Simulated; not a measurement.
**C started on an Al site in zincblende AlP, 64 atoms, charge +1**

All numbers come from an electronic-structure code (PAW, plane waves, no spin–orbit coupling) at the single k point (¼, ¼, ¼) without its symmetry partners. The atoms were relaxed with PBEsol in a fixed cell; other functionals are single points on those atoms unless said otherwise. The valence top and gap of the host come from its small cell on a dense mesh, with the band extrema sought between the mesh points, lined up by the mean potential, PBEsol gap 1.45 eV, HSE06 gap 2.28 eV. The charge correction uses an assumed dielectric constant of 9.8.

Cell: a = 10.940 Å, b = 10.940 Å, c = 10.940 Å, α = 90.00°, β = 90.00°, γ = 90.00°.

Nearest atoms after relaxation, from the placed atom (for vacancies from the middle of the vacant sites): P at 1.98 Å, P at 1.98 Å, P at 1.98 Å, P at 1.98 Å.

Chemical potentials μ are those of reference phases of the elements at zero temperature by the same functional (the usual solids, diamond for C, grey Sn, and the molecules H2, N2, O2, F2, Cl2, Br2 and S8).

```tsv
functional	E(defect) − E(host) − Σ nμ + q·E_VBM (eV)	monopole (eV)	alignment (eV)	formation energy at E_F = VBM (eV)	moment (μB)	wall time, shared host
PBEsol	3.54	0.19	0.00	3.73	0 (no spin)	42 s on 8 threads of Neoverse-V2 (relaxation)
```

(1) Estimate the formation energy and moment that HSE06 gives on these atoms.

(2) How does the monopole term follow by hand for this cubic cell?

HSE06 one-electron levels near the gap (the ten most localised at most), from the host's valence top, not corrected for the charge's images:

```
level (eV)  spin  filling  atoms sharing it  element of the atom with most weight
     -0.20  both     2.00              48.2                                spread
     -0.20  both     2.00              48.2                                spread
      2.14  both     0.00              20.6                                spread
```

All elements are taken at their own reference at once; growth conditions shift these energies, within the limits that competing phases set.

One k point and a cell of this size can leave errors of several tenths of an eV in such numbers.

Results:

(1) 3.85 eV at E_F = VBM (3.65 eV before the monopole term 0.19 eV and the alignment 0.01 eV), moment 0 (no spin).

(2) q²·α·e²/(4πε₀)/(2εL) with the Madelung constant α = 2.837 and e²/4πε₀ = 14.40 eV·Å: 1 × 2.837 × 14.40 / (2 × 9.8 × 10.940) = 0.19 eV.
